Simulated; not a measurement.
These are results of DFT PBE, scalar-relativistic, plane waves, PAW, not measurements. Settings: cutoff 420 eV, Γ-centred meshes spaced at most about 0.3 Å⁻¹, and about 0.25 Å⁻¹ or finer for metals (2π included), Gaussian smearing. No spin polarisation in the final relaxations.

These are static total energies at zero pressure.

Two forms of Ga2AsN were relaxed alike.

A.

```xyz
4
Lattice="3.5131 0.0000 0.0000 0.0000 3.5131 0.0000 0.0000 0.0000 4.9208" Properties=species:S:1:pos:R:3 pbc="T T T"
Ga    0.0000    0.0000    2.4604
Ga    1.7566    1.7566    0.0000
As    0.0000    0.0000    0.0000
N     1.7566    1.7566    2.4604
```

B.

```xyz
4
Lattice="1.6502 0.9527 6.1694 -1.6502 0.9527 6.1694 0.0000 -1.9055 6.1694" Properties=species:S:1:pos:R:3 pbc="T T T"
Ga    0.0000    0.0000   14.2270
Ga    0.0000    0.0000    4.2813
As    0.0000    0.0000    0.0000
N     0.0000    0.0000    9.2542
```

**Question.** Which arrangement of the elements on these sites is preferred, and by what margin?

**Answer.** B is lower, by 286 meV/atom. The two share one framework of sites and differ in which element sits where. A has As and N ordered on rock salt sites, space group P4/mmm (No. 123), 15.2 Å³/atom and no gap on its mesh; B has As and N ordered on rock salt sites, space group R-3m (No. 166), 14.5 Å³/atom and no gap. Counting As or N atoms around Ga (for each partner element, those within 1.25 times its shortest distance or 1.15 times the sum of covalent radii, where it is the nearest in units of that sum or under 1.3; a plus sign parts groups by distance over the sum of covalent radii; a slash parts the counts of unlike sites), A has Ga 2+4/4+2 and B has Ga 6. The denser one is the lower, and pressure would at first widen the difference. Even the lower one lies +0.25 eV/atom against the reference forms of the elements (uncorrected), so neither is stable at this level. Both come from invented guesses. A third cell relaxed alike, in P-4m2, lies 0.33 eV/atom below the lower of the two.

Cells relaxed within their symmetry can be saddle points.

Cost: 3 of the runs behind this (PBE cell relaxation; inputs of 4 atoms) took 46 s to 2.6 min of wall time each, on one thread of Intel Xeon 6975P-C (Granite Rapids). Launch command: `dft run input.yaml --threads 1 --pin off --max-ram 2560MiB --backend cpu --events-out ev --progress --plain --runs-dir out`. The hosts were shared with other jobs. The program was a development build.
